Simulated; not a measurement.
# NbB2: rattling a relaxed structure

The cell was reached from a generator's guess, though it ends in a space group that the Crystallography Open Database lists for this formula.

Theory: DFT PBE, scalar-relativistic, plane waves, PAW. Cutoff 420 eV; k points 18×18×14 on the computed 3-atom cell (Γ-centred); Gaussian smearing, width 0.10 eV; no spin polarisation.

The cell below (3 atoms, space group P6/mmm (No. 191)) is relaxed within its symmetry.

```xyz
3
Lattice="3.1088 0.0000 0.0000 -1.5544 2.6923 0.0000 0.0000 0.0000 3.3275" Properties=species:S:1:pos:R:3 pbc="T T T"
Nb    0.0000    0.0000    1.6638
B     0.0000    1.7949    0.0000
B     1.5544    0.8974    0.0000
```

For the test a repeat of it with 6 atoms (edges 3.11, 3.33, 5.38 Å) was strained at random (σ = 1.5 % a component), the atoms were moved at random (σ = 0.05 Å), and all was relaxed again on a coarse 8×6×4 mesh (in the run’s order of axes) with 0.20 eV smearing, with no symmetry imposed.

The cell is a metal run without spin; a magnetic state may lie lower.

Problem. Does it come back?

Solution. It returns, within 1 meV/atom of the unmoved cell on that mesh and with the same symmetry when read at 0.1 Å. No instability shows in this cell; modes of other wave vectors, which need another repeat, aren't tested.

Wall-clock times, where recorded: PBE single point (6 atoms), 4.2 s; PBE cell relaxation (2 runs, 3 to 6 atoms), 39 to 92 s each. They ran on one thread of Arm Neoverse V1. The times give a sense of scale, and aren't a controlled comparison. The hosts were shared, so the times are rough. The program was a development build.
